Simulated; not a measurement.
## An added N started as a split pair with an As atom in chalcopyrite ZnSiAs2, 65 atoms, charge 0

All numbers come from an electronic-structure code (PAW, plane waves, no spin–orbit coupling) at the single k point (¼, ¼, ¼) without its symmetry partners. The atoms were relaxed with PBEsol in a fixed cell; other functionals are single points on those atoms unless said otherwise. The valence top and gap of the host come from the perfect supercell at Γ, which can miss a band edge that doesn't fold there, PBEsol gap 1.00 eV, HSE06 gap 1.77 eV.

Cell: a = 11.171 Å, b = 11.171 Å, c = 10.916 Å, α = 90.00°, β = 90.00°, γ = 90.01°.

Nearest atoms after relaxation, from the placed atom (for vacancies from the middle of the vacant sites): Si at 1.70 Å, As at 1.81 Å, Zn at 1.96 Å, As at 3.21 Å, As at 3.33 Å, As at 3.33 Å, Si at 3.36 Å, Zn at 3.54 Å.

Chemical potentials μ are those of reference phases of the elements at zero temperature by the same functional (the usual solids, diamond for C, grey Sn, and the molecules H2, N2, O2, F2, Cl2, Br2 and S8).

| functional | E(defect) − E(host) − Σ nμ + q·E_VBM (eV) | monopole (eV) | alignment (eV) | formation energy at E_F = VBM (eV) | moment (μB) | wall time, shared host |
| --- | --- | --- | --- | --- | --- | --- |
| PBEsol | 1.93 | 0.00 | 0.00 | 1.93 | 1.0 | 38 s on NVIDIA GB300 (relaxation) |

**Question.** Estimate the formation energy and moment that HSE06 gives on these atoms.

**Answer.** 2.44 eV at E_F = VBM, moment 1.0 μB.

HSE06 one-electron levels near the gap (the ten most localised at most), from the host's valence top:

| level (eV) | spin | filling | atoms sharing it | element of the atom with most weight |
| --- | --- | --- | --- | --- |
| -0.29 | down | 1.00 | 34.9 | spread |
| -0.15 | up | 1.00 | 13.0 | As |
| 1.16 | down | 0.00 | 4.9 | As |

All elements are taken at their own reference at once; growth conditions shift these energies, within the limits that competing phases set.

One k point and a cell of this size can leave errors of several tenths of an eV in such numbers.
